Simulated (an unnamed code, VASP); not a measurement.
**Cross-check of Nb between VASP and the unnamed code**

Wanted: the spread between two codes on one cell, functional and k mesh. The cell is taken from a series of runs on this material, whose earlier steps may have relaxed, scaled, displaced or heated it; both programs get it as it stands.

Calculated with the unnamed code; plane waves, with VASP 6.6.1 beside it; PBEsol.

It derives from a form of Nb that is not the one taken at ambient conditions.

### 1. The structure

The cell holds 5 atoms: 5 Nb. Its edges and angles: a = 3.265 Å, b = 3.265 Å, c = 37.000 Å, α = 90.0°, β = 90.0°, γ = 90.0°. It derives from Nb. Vacuum lies along c.

### 2. VASP: zone-centre phonons, PBEsol

Second derivatives magnify differences that forces hide, and they need a tight electronic threshold.

Lines of VASP's logs that name or quote its potential files are left out.

Contents of INCAR:

```
SYSTEM = Nb
PREC = Accurate
ENCUT = 500
EDIFF = 1E-08
NELM = 120
ISMEAR = 1
SIGMA = 0.2
LREAL = .FALSE.
ALGO = Normal
GGA = PS
NBANDS = 40
LASPH = .TRUE.
LORBIT = 11
LWAVE = .FALSE.
LCHARG = .FALSE.
ISIF = 2
IBRION = 8
GGA_COMPAT = .FALSE.
NELMDL = -8
KPAR = 2
```

Contents of POSCAR:

```
Nb
1.0
    3.2651692228      0.0000000000      0.0000000000
    0.0000000000      3.2651692228      0.0000000000
    0.0000000000      0.0000000000     36.9999728000
Nb
5
Direct
    0.0000000000      0.0000000000      0.1816683482
    0.5000000000      0.5000000000      0.2197975636
    0.0000000000      0.0000000000      0.2648650596
    0.5000000000      0.5000000000      0.3099325556
    0.0000000000      0.0000000000      0.3480617710
```

Contents of KPOINTS:

```
Automatic mesh
0
Gamma
12 12 1
0 0 0
```

Potentials, in the order of the species: Nb_sv (PBE family, release 64).

Command:

```console
$ mpirun -np 2 vasp_std
```

Numbers of over 12 decimals in the logs are rounded to 6 here.

Log:

```text
[banner, memory and clock lines left out]
running    2 mpi-ranks, on    1 nodes
 distrk:  each k-point on    1 cores,    2 groups
 distr:  one band on    1 cores,    1 groups

 POSCAR found type information on POSCAR Nb
 POSCAR found :  1 types and       5 ions
|                                                                             |
|               ----> ADVICE to this user running VASP <----                  |
|                                                                             |
|     You enforced a specific xc type in the INCAR file but a different       |
|     [... a line on the potential file left out ...]
|     I HOPE YOU KNOW WHAT YOU ARE DOING!                                     |
|                                                                             |

 LDA part: xc-table for (Slater+PW92), standard interpolation
 POSCAR, INCAR and KPOINTS ok, starting setup
 FFT: planning ... GRIDC
 FFT: planning ... GRID_SOFT
 FFT: planning ... GRID
 WAVECAR not read
 entering main loop
       N       E                     dE             d eps       ncg     rms          rms(c)
DAV:   1     0.592898446056E+03    0.59290E+03   -0.35509E+04  3312   0.133E+03
DAV:   2     0.115304178615E+02   -0.58137E+03   -0.56526E+03  2944   0.495E+02
DAV:   3    -0.495935463063E+02   -0.61124E+02   -0.59629E+02  3408   0.102E+02
DAV:   4    -0.571771975675E+02   -0.75837E+01   -0.74772E+01  3952   0.386E+01
DAV:   5    -0.576675979933E+02   -0.49040E+00   -0.48857E+00  3760   0.876E+00
DAV:   6    -0.576830734254E+02   -0.15475E-01   -0.15413E-01  4032   0.157E+00
DAV:   7    -0.576838366077E+02   -0.76318E-03   -0.76031E-03  3728   0.277E-01
DAV:   8    -0.576838996994E+02   -0.63092E-04   -0.62987E-04  3952   0.694E-02    0.182E+01
DAV:   9    -0.595838561445E+02   -0.19000E+01   -0.67325E+01  3736   0.435E+01    0.168E+01
DAV:  10    -0.563448414855E+02    0.32390E+01   -0.10314E+02  3576   0.420E+01    0.963E+00
DAV:  11    -0.518864182018E+02    0.44584E+01   -0.18806E+01  3656   0.214E+01    0.521E+00
DAV:  12    -0.514457410050E+02    0.44068E+00   -0.29763E+00  3632   0.948E+00    0.311E+00
DAV:  13    -0.513506872726E+02    0.95054E-01   -0.24292E-01  3648   0.323E+00    0.234E+00
DAV:  14    -0.513115323721E+02    0.39155E-01   -0.12523E-01  3488   0.287E+00    0.777E-01
[...]
DAV:  30    -0.512989697075E+02   -0.60624E-06   -0.10644E-08  1904   0.677E-04    0.113E-04
DAV:  31    -0.512989699869E+02   -0.27939E-06   -0.51375E-09  1840   0.551E-04    0.708E-05
DAV:  32    -0.512989701516E+02   -0.16473E-06   -0.42281E-09  1888   0.415E-04    0.782E-05
DAV:  33    -0.512989702505E+02   -0.98889E-07   -0.17169E-09  1832   0.342E-04    0.608E-05
DAV:  34    -0.512989703126E+02   -0.62059E-07   -0.76879E-10  1832   0.267E-04    0.442E-05
DAV:  35    -0.512989703508E+02   -0.38265E-07   -0.98863E-11  1816   0.246E-04    0.353E-05
DAV:  36    -0.512989703668E+02   -0.15970E-07    0.25109E-10  1840   0.156E-04    0.212E-05
DAV:  37    -0.512989703699E+02   -0.30959E-08    0.47155E-10  1784   0.129E-04
   1 F= -.51298970E+02 E0= -.51299354E+02  d E =0.115168E-02
 Linear response reoptimize wavefunctions to high precision
DAV:   1    -0.512989703763E+02   -0.63756E-08    0.61980E-10  1808   0.908E-05
DAV:   2    -0.512989703764E+02   -0.10186E-09    0.72533E-10  1784   0.755E-05
DAV:   3    -0.512989703764E+02    0.29104E-10    0.75392E-10  1776   0.613E-05
 Linear response DOF=           6
 Linear response progress:
  Degree of freedom:   1/  6
[...]
RMM:  17    -0.455400896831E+00   -0.13063E-06   -0.24238E-06 10394   0.141E-03    0.575E-05
RMM:  18    -0.455402103053E+00   -0.12062E-05   -0.92669E-07  8266   0.123E-03    0.165E-05
RMM:  19    -0.455402324442E+00   -0.22139E-06   -0.12409E-06 10147   0.975E-04    0.131E-05
RMM:  20    -0.455402578005E+00   -0.25356E-06   -0.60961E-07 10256   0.835E-04    0.162E-05
RMM:  21    -0.455403039647E+00   -0.46164E-06   -0.80632E-07  8646   0.746E-04    0.549E-06
RMM:  22    -0.455403050611E+00   -0.10964E-07   -0.42726E-07 10361   0.642E-04    0.134E-05
RMM:  23    -0.455402917925E+00    0.13269E-06   -0.53761E-07  8703   0.581E-04    0.374E-05
RMM:  24    -0.455402640691E+00    0.27723E-06   -0.32695E-07  8657   0.543E-04    0.675E-05
RMM:  25    -0.455402861757E+00   -0.22107E-06   -0.44439E-07  8511   0.496E-04    0.603E-05
RMM:  26    -0.455402951934E+00   -0.90177E-07   -0.22631E-07  9143   0.454E-04    0.594E-05
RMM:  27    -0.455402960123E+00   -0.81890E-08   -0.38280E-07 10129   0.423E-04    0.648E-05
 first order change of Fermi-energy   0.51898E-02
 force on displaced ion       2 direction 1 :  -9.990   0.000   0.006
 Linear response progress:
  Degree of freedom:   4/  6
       N       E                     dE             d eps       ncg     rms          rms(c)
RMM:   1    -0.710909349965E+00   -0.71091E+00    0.60514E+00  2487   0.203E+01
RMM:   2    -0.621192679093E+00    0.89717E-01   -0.54307E-01  3418   0.347E+00    0.314E-01
RMM:   3    -0.637331723689E+00   -0.16139E-01   -0.29786E-02  4066   0.946E-01    0.510E-01
RMM:   4    -0.628551683309E+00    0.87800E-02   -0.16880E-02  4633   0.479E-01    0.264E-01
RMM:   5    -0.626382751598E+00    0.21689E-02   -0.64220E-03  4897   0.280E-01    0.156E-01
RMM:   6    -0.625629193705E+00    0.75356E-03   -0.14957E-03  4621   0.186E-01    0.412E-02
RMM:   7    -0.625577406695E+00    0.51787E-04   -0.80571E-04  5594   0.881E-02    0.193E-02
RMM:   8    -0.625469799385E+00    0.10761E-03   -0.20170E-04  5584   0.453E-02    0.136E-02
RMM:   9    -0.625403222216E+00    0.66577E-04   -0.10110E-04  5843   0.245E-02    0.856E-03
RMM:  10    -0.625344464797E+00    0.58757E-04   -0.54215E-05  5651   0.168E-02    0.214E-03
RMM:  11    -0.625340303963E+00    0.41608E-05   -0.26872E-05  5785   0.101E-02    0.134E-03
RMM:  12    -0.625346762945E+00   -0.64590E-05   -0.15425E-05  5516   0.664E-03    0.782E-04
RMM:  13    -0.625347890733E+00   -0.11278E-05   -0.10187E-05  5740   0.489E-03    0.613E-04
RMM:  14    -0.625352863064E+00   -0.49723E-05   -0.74841E-06  5936   0.329E-03    0.258E-04
[...]
RMM:  30    -0.625360942830E+00   -0.14452E-06   -0.36235E-07  5513   0.406E-04    0.272E-05
RMM:  31    -0.625361096867E+00   -0.15404E-06    0.25629E-08  5702   0.399E-04    0.140E-05
RMM:  32    -0.625361169905E+00   -0.73039E-07   -0.26866E-07  5669   0.371E-04    0.149E-05
RMM:  33    -0.625361183891E+00   -0.13986E-07   -0.30545E-07  5760   0.358E-04    0.173E-05
RMM:  34    -0.625361197314E+00   -0.13423E-07   -0.34152E-07  5652   0.348E-04    0.210E-05
RMM:  35    -0.625361195508E+00    0.18062E-08   -0.27116E-07  5521   0.341E-04    0.245E-05
RMM:  36    -0.625361223058E+00   -0.27550E-07   -0.33549E-07  5559   0.334E-04    0.265E-05
RMM:  37    -0.625361273192E+00   -0.50135E-07   -0.22464E-07  5656   0.331E-04    0.241E-05
 first order change of Fermi-energy  -0.32806E-01
 force on displaced ion       2 direction 3 :   0.000   0.000 -12.765
 Linear response progress:
  Degree of freedom:   5/  6
       N       E                     dE             d eps       ncg     rms          rms(c)
RMM:   1    -0.541482419052E+00   -0.54148E+00    0.56860E+00  4466   0.175E+01
RMM:   2    -0.456256215779E+00    0.85226E-01   -0.50627E-01  5969   0.291E+00    0.225E-01
RMM:   3    -0.459410308823E+00   -0.31541E-02   -0.37089E-02  7395   0.770E-01    0.113E-01
RMM:   4    -0.460149185473E+00   -0.73888E-03   -0.10028E-02  9036   0.284E-01    0.358E-02
RMM:   5    -0.460532544677E+00   -0.38336E-03   -0.26356E-03  8903   0.128E-01    0.244E-02
RMM:   6    -0.460556901178E+00   -0.24357E-04   -0.72520E-04  8857   0.662E-02    0.206E-02
RMM:   7    -0.460499721042E+00    0.57180E-04   -0.34957E-04  8350   0.461E-02    0.553E-03
RMM:   8    -0.460418535126E+00    0.81186E-04   -0.14971E-04  9811   0.253E-02    0.208E-03
RMM:   9    -0.460411739365E+00    0.67958E-05   -0.78469E-05  9463   0.146E-02    0.149E-03
RMM:  10    -0.460415961064E+00   -0.42217E-05   -0.40884E-05 10186   0.945E-03    0.108E-03
RMM:  11    -0.460427195229E+00   -0.11234E-04   -0.25698E-05  8683   0.683E-03    0.631E-04
RMM:  12    -0.460445918367E+00   -0.18723E-04   -0.14233E-05  8300   0.566E-03    0.489E-04
RMM:  13    -0.460442738279E+00    0.31801E-05   -0.80193E-06  8188   0.395E-03    0.358E-04
RMM:  14    -0.460446627941E+00   -0.38897E-05   -0.56769E-06  9893   0.272E-03    0.242E-04
[...]
RMM:  21    -0.460452938234E+00   -0.47877E-07   -0.46614E-07  9382   0.577E-04    0.124E-04
RMM:  22    -0.460453657404E+00   -0.71917E-06   -0.39542E-07  8541   0.564E-04    0.795E-05
RMM:  23    -0.460453893219E+00   -0.23582E-06   -0.34305E-07  9018   0.475E-04    0.751E-05
RMM:  24    -0.460453866181E+00    0.27038E-07   -0.26669E-07  9208   0.415E-04    0.904E-05
RMM:  25    -0.460453807127E+00    0.59054E-07   -0.21338E-07  8748   0.381E-04    0.108E-04
RMM:  26    -0.460453903712E+00   -0.96585E-07   -0.23859E-07  8737   0.353E-04    0.109E-04
RMM:  27    -0.460453936672E+00   -0.32960E-07   -0.13001E-07  9630   0.330E-04    0.113E-04
RMM:  28    -0.460453957362E+00   -0.20690E-07   -0.14757E-07  9732   0.310E-04    0.117E-04
 first order change of Fermi-energy   0.31982E-02
 force on displaced ion       3 direction 1 :  -9.023   0.000   0.000
 Linear response progress:
  Degree of freedom:   6/  6
       N       E                     dE             d eps       ncg     rms          rms(c)
RMM:   1    -0.703874631865E+00   -0.70387E+00    0.59580E+00  2716   0.179E+01
RMM:   2    -0.622151626128E+00    0.81723E-01   -0.48106E-01  3389   0.289E+00    0.248E-01
RMM:   3    -0.626323700395E+00   -0.41721E-02   -0.28255E-02  4008   0.770E-01    0.171E-01
RMM:   4    -0.632284169028E+00   -0.59605E-02   -0.19562E-02  4806   0.370E-01    0.311E-01
RMM:   5    -0.626963626338E+00    0.53205E-02   -0.20105E-03  4078   0.209E-01    0.482E-02
RMM:   6    -0.626966373414E+00   -0.27471E-05   -0.84789E-04  4894   0.102E-01    0.262E-02
RMM:   7    -0.626907021811E+00    0.59352E-04   -0.24209E-04  5175   0.538E-02    0.260E-02
RMM:   8    -0.626746417073E+00    0.16060E-03   -0.66881E-05  4945   0.339E-02    0.679E-03
RMM:   9    -0.626652301727E+00    0.94115E-04   -0.40702E-05  5731   0.180E-02    0.380E-03
RMM:  10    -0.626628786498E+00    0.23515E-04   -0.10517E-05  5678   0.102E-02    0.174E-03
RMM:  11    -0.626627677896E+00    0.11086E-05   -0.59283E-06  5674   0.652E-03    0.681E-04
RMM:  12    -0.626631738193E+00   -0.40603E-05   -0.37319E-06  5659   0.439E-03    0.430E-04
RMM:  13    -0.626635463776E+00   -0.37256E-05   -0.28394E-06  5653   0.317E-03    0.296E-04
RMM:  14    -0.626640065718E+00   -0.46019E-05   -0.20126E-06  5111   0.251E-03    0.156E-04
RMM:  15    -0.626641255220E+00   -0.11895E-05   -0.13883E-06  5807   0.183E-03    0.120E-04
RMM:  16    -0.626643161212E+00   -0.19060E-05   -0.13071E-06  4865   0.151E-03    0.544E-05
RMM:  17    -0.626643576659E+00   -0.41545E-06   -0.72620E-07  5840   0.119E-03    0.395E-05
RMM:  18    -0.626643964467E+00   -0.38781E-06   -0.87358E-07  5254   0.101E-03    0.255E-05
RMM:  19    -0.626644831098E+00   -0.86663E-06   -0.44316E-07  5006   0.906E-04    0.219E-05
RMM:  20    -0.626644659414E+00    0.17168E-06   -0.53115E-07  5490   0.762E-04    0.262E-05
RMM:  21    -0.626644956506E+00   -0.29709E-06   -0.28129E-07  5265   0.684E-04    0.225E-05
 first order change of Fermi-energy  -0.61785E-04
 force on displaced ion       3 direction 3 :  -0.000  -0.000 -12.089
 Linear response finished
```

(Continued in part 2 of 3.)

[Lines on the potential files, build, host, timing and source positions are cut from VASP's logs without a mark.]

[Logs are printed without paths, hosts, clocks, repeated set-up lines and the standing remarks that a program may print on its own settings, such as how far it seeks lower states.]

[Hosts, paths, dates, database ids (printed as entryN), source tags and the programs' standing remarks are cut or masked in the printed files.]

[VASP runs that did not converge can be left out without a line of their own.]
